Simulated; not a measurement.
AcSb (antiNiAs structure)

The computed numbers are results of PBE, scalar-relativistic (no spin polarisation) in a plane-wave PAW code at 600 eV, 8×8×4 k-mesh, Gaussian smearing of 0.05 eV; PAW files: the program's generated set soft_2.

```
CELL_PARAMETERS angstrom
4.68078 0.00000 0.00000
-2.34039 4.05367 0.00000
0.00000 0.00000 8.20036
ATOMIC_POSITIONS crystal
Ac 0.33333 0.66667 0.25000
Ac 0.66667 0.33333 0.75000
Sb 0.00000 0.00000 0.00000
Sb 0.00000 0.00000 0.50000
```

The structure was built from a prototype; whether the compound forms in it isn't claimed.

The geometry was relaxed with PBE and stays fixed; the gap of the first row includes a band path, the others are on their meshes. A negative pressure means that the level wants a smaller cell.

| level | k-mesh | gap (eV) | P (GPa) | f electrons (Löwdin) | rough cost (core-min) |
| --- | --- | --- | --- | --- | --- |
| PBE | 8×8×4 | metal | 0.0 | 0.39 | – |

(1) One more run on this cell gave a gap of zero (metallic), a pressure of -2.1 GPa. Which level was it?
A. PBEsol (8×8×4)
B. LDA (8×8×4)
C. r²SCAN (8×8×4)
D. PBE with spin–orbit coupling (8×8×4)

(2) One more run on this cell gave a gap of zero (metallic), a pressure of -3.2 GPa. Which level was it?
A. LDA (8×8×4)
B. r²SCAN (8×8×4)
C. PBE with spin–orbit coupling (8×8×4)
D. PBEsol (8×8×4)

Answers:

(1) A.

(2) A.

The levels offered and not asked for:
```
                       level  k-mesh  gap (eV)  P (GPa)  f electrons (Löwdin)  rough cost (core-min)
PBE with spin–orbit coupling   8×8×4     metal     -0.3                  0.37                      5
                      r²SCAN   8×8×4     metal      0.3                  0.40                      1
```

**Why the levels differ.**

To first order a pressure P at this geometry moves the equilibrium volume by ΔV/V ≈ P/B0, with B0 = 47 GPa from PBE's equation of state: PBE with spin–orbit coupling −0.26/47.1 = −0.5 %, about 38.7 Å³/atom; r²SCAN 0.25/47.1 = +0.5 %, about 39.1 Å³/atom; PBEsol −2.07/47.1 = −4.4 %, about 37.2 Å³/atom; LDA −3.17/47.1 = −6.7 %, about 36.3 Å³/atom (from 38.90). These are estimates, not relaxations, and those over 6 % overshoot where the cell shrinks, since it stiffens.

The pressures rise from LDA over PBEsol to PBE. The gradient terms favour an uneven density and so weaken the binding; PBEsol's are smaller than PBE's, and LDA has none.

Pressures are a third of the stress tensor's trace; costs are rough, on shared cores.
